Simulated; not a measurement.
The calculation used DFT PBE, scalar-relativistic, plane waves, PAW. All cells share a 420 eV cutoff and Γ-centred k meshes spaced at most about 0.3 Å⁻¹ (about 0.25 or finer for metals, 2π included). Spin is collinear in cells that carry moments; the others ran without spin or lost their moments.

These are static total energies at zero pressure.

Two forms of Zr4VSe were relaxed alike.

A. (parallel moments up to 1.6 μB)

```
Zr V Se
1.0
     3.49292    0.00000    0.00000
     0.00000    3.49292    0.00000
     0.00000    0.00000   10.00195
Zr V Se
4 1 1
Direct
  0.50000 0.50000 0.84463
  0.50000 0.50000 0.15537
  0.00000 0.00000 0.65516
  0.00000 0.00000 0.34484
  0.00000 0.00000 0.00000
  0.50000 0.50000 0.50000
```

B. (no moments)

```
Zr V Se
1.0
     6.41684    0.00000    0.00000
     0.00000    6.41684    0.00000
     0.00000    0.00000    6.03508
Zr V Se
8 2 2
Direct
  0.16182 0.67186 0.00000
  0.32814 0.16182 0.00000
  0.83818 0.67186 0.50000
  0.16182 0.32814 0.50000
  0.83818 0.32814 0.00000
  0.67186 0.16182 0.50000
  0.32814 0.83818 0.50000
  0.67186 0.83818 0.00000
  0.00000 0.00000 0.75000
  0.00000 0.00000 0.25000
  0.50000 0.50000 0.75000
  0.50000 0.50000 0.25000
```

Problem. Which form is favoured at zero pressure, and by what margin per atom?

Solution. B is lower, by 96 meV/atom. A has space group P4/mmm (No. 123), 20.3 Å³/atom and no gap on its mesh; B has space group P4/mcc (No. 124), 20.7 Å³/atom and no gap. Counting V or Zr atoms around Se (for each partner element, those within 1.25 times its shortest distance or 1.15 times the sum of covalent radii, where it is the nearest in units of that sum or under 1.3; a plus sign parts groups by distance over the sum of covalent radii), A has Se 8+2 and B has Se 8. Their magnetic states differ too. In A, around Zr on its first site lie 4 V at 2.92 Å, 5 Zr at 3.11 Å, 1 Se at 3.45 Å and 4 Zr at 3.49 Å; V has 8 Zr at 2.92 Å, 2 Zr at 3.45 Å and 4 V at 3.49 Å; Se has 8 Zr at 2.92 Å, 2 Zr at 3.45 Å and 4 Se at 3.49 Å; 1 more site not described. In B, around Zr lie 2 V at 2.79 Å, 2 Se at 2.86 Å, 1 Zr at 3.03 Å, 6 Zr at 3.32–3.44 Å and 4 Zr at 3.66–3.74 Å; V has 8 Zr at 2.79 Å and 2 V at 3.02 Å; around Se lie 8 Zr at 2.86 Å and 2 Se at 3.02 Å. Both come from invented guesses.

No Hubbard U is applied to the 3d shell of V. Another magnetic order may lie lower. Cells relaxed within their symmetry can be saddle points.
